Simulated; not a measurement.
# WSe2: the cell at several levels of theory

The task here is to estimate one member of a computed series from the others.

Program: an electronic-structure code. PAW datasets, plane waves, zero pressure. Simulation only: spin-unpolarised, and no claim that this is the phase found in nature.

## The structure to begin with

The sheet's in-plane cell has a = 4.259 Å, b = 4.259 Å (γ = 120.0°), and its outermost atoms lie 3.46 Å apart along the normal. Near W stand 6 Se at 3.01 Å; near Se stand 3 W at 3.01 Å.

As a file:

```xyz
3
Lattice="4.2587 0.0000 0.0000 -2.1294 3.6882 0.0000 0.0000 0.0000 18.0000" Properties=species:S:1:pos:R:3 pbc="T T F"
W     0.0000    0.0000    9.0000
Se    0.0000    2.4588   10.7305
Se    2.1294    1.2294    7.2695
```
Periodic in the plane only; c spans the vacuum.

Set-up of the first run:

Input file input.yaml:

```yaml
crystal:
  lattice:
    - [4.25872626, 0.0, 0.0]
    - [-2.12936313, 3.6881651289, 0.0]
    - [0.0, 0.0, 18.0]
  atoms:
    - { symbol: W, position: [0.0, 0.0, 0.5] }
    - { symbol: Se, position: [0.3333333333, 0.6666666667, 0.5961379128] }
    - { symbol: Se, position: [0.6666666667, 0.3333333333, 0.4038620872] }
  periodic: [true, true, false]
kpoints:
  mp_grid: { grid: [6, 6, 1] }
hamiltonian:
  xc: pbe
scf:
  occupations: { method: fermi_dirac, width: 0.02 }
relax:
  f_tol: 0.005
  cell: {}
```

Among the steps run: Relaxation with PBE; Relaxation with r2SCAN; PBEsol: cell and atoms; Relaxing with LDA; HSE06: cell and atoms.

One table of the session follows, with a row left open; its other results are not shown here.

| level | a (Å) | area (Å²/atom) |
| --- | --- | --- |
| PBE | 3.291 | 3.126 |
| r2SCAN | 3.328 | 3.197 |
| PBEsol | 3.224 | 3.001 |
| LDA | ? | ? |
| HSE06 | 3.301 | 3.145 |

Estimate the missing values for LDA.

As computed: a (Å): 3.198; area (Å²/atom): 2.952. In the column «a (Å)» it is the lowest.

What this shows: The first relaxation changed the area by -40.3 % from the start. The area runs from LDA (least) to r2SCAN (most), a spread of 8.3 %, or 4.1 % in length if all axes shared it alike. LDA's area lies 5.6 % below PBE's. The meshes differ: PBE 6×6×1, r2SCAN 12×12×1, PBEsol 12×12×1, LDA 12×12×1, HSE06 6×6×1.

To keep in mind: Warnings in the runs' records: band table not solved further, slab cell height set, xc potential rough in thin density, filled band counts differ across k points.

Wall-clock times with 3 atoms in the input: r2SCAN relaxation, 18 s; LDA relaxation, 19 s; PBEsol relaxation, 31 s; PBE relaxation, 38 s; HSE06 relaxation, 2.9 min. They ran on one NVIDIA H100 GPU, with 2 threads of AMD EPYC 7R13 (Zen 3). This isn't a like-for-like benchmark. The hosts were shared, so the times are rough. The program was a development build.
